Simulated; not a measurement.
Below is a relaxed structure of Ti₃WN₄. The cell was found from a structure generator's guess, not taken from experiment.

Method: DFT PBE, scalar-relativistic, plane waves, PAW. Cutoff 420 eV, Γ-centred mesh, Gaussian smearing, collinear spin.

```xyz
8
Lattice="3.0248 0.0000 0.0000 0.0000 3.0248 0.0000 0.0000 0.0000 8.5223" Properties=species:S:1:pos:R:3 pbc="T T T"
Ti    0.0000    0.0000    6.4092
Ti    1.5124    1.5124    0.0000
Ti    0.0000    0.0000    2.1132
W     1.5124    1.5124    4.2612
N     0.0000    0.0000    0.0000
N     1.5124    1.5124    2.1028
N     0.0000    0.0000    4.2612
N     1.5124    1.5124    6.4195
```

Energies over the elements count from the elements' standard structures at the same level (N₂ as a molecule), with no fitted energy shifts.

(1) Find its symmetry and describe it.

(2) How far does it lie from the elements in energy?

(3) Is it a metal?

(4) Which magnetic moments does it keep?

## Answers

(1) P4/mmm (No. 123), with Ti and W ordered on rock salt sites. Conventional cell: a = 3.025 Å, c = 8.522 Å. Ti on a site of symmetry 4mm has 6 N at 2.11–2.15 Å, 8 Ti at 3.01–3.02 Å and 4 W at 3.03 Å; Ti on a site of symmetry 4/mmm is surrounded by 6 N at 2.10–2.14 Å; W is surrounded by 6 N at 2.14–2.16 Å, 4 W at 3.02 Å and 8 Ti at 3.03 Å; N on a site of symmetry 4/mmm has 6 Ti at 2.11–2.14 Å; 2 more sites not described.

(2) −1.24 eV/atom.

(3) Yes, bands cross the Fermi level on the 12×12×6 mesh.

(4) 0.00 μB per atom net, the space between the atoms included; by site: all under 0.1 μB.

The last run used collinear spin, a 12×12×6 mesh (in the run's order of axes) for its 8-atom cell and Gaussian smearing of 0.10 eV. Spin–orbit coupling, which can matter for W, is left out. A structure relaxed within its symmetry needn't be a true minimum. Another cell of Ti3WN4 relaxed alike but without spin, in Pm-3m, lies 19 meV/atom lower, so this cell isn't the stable form at this level.

Wall-clock times with 8 atoms in the input, where recorded: PBE single point, 14 s; PBE cell relaxation (3 runs), 19 s to 2.7 min each. They ran on one thread of Intel Xeon 6975P-C (Granite Rapids). Launch command: `dft run input.yaml --threads 1 --pin off --max-ram 2560MiB --backend cpu --events-out ev --progress --plain --runs-dir out`. This isn't a like-for-like benchmark. The hosts were shared, so the times are rough. The program was a development build.
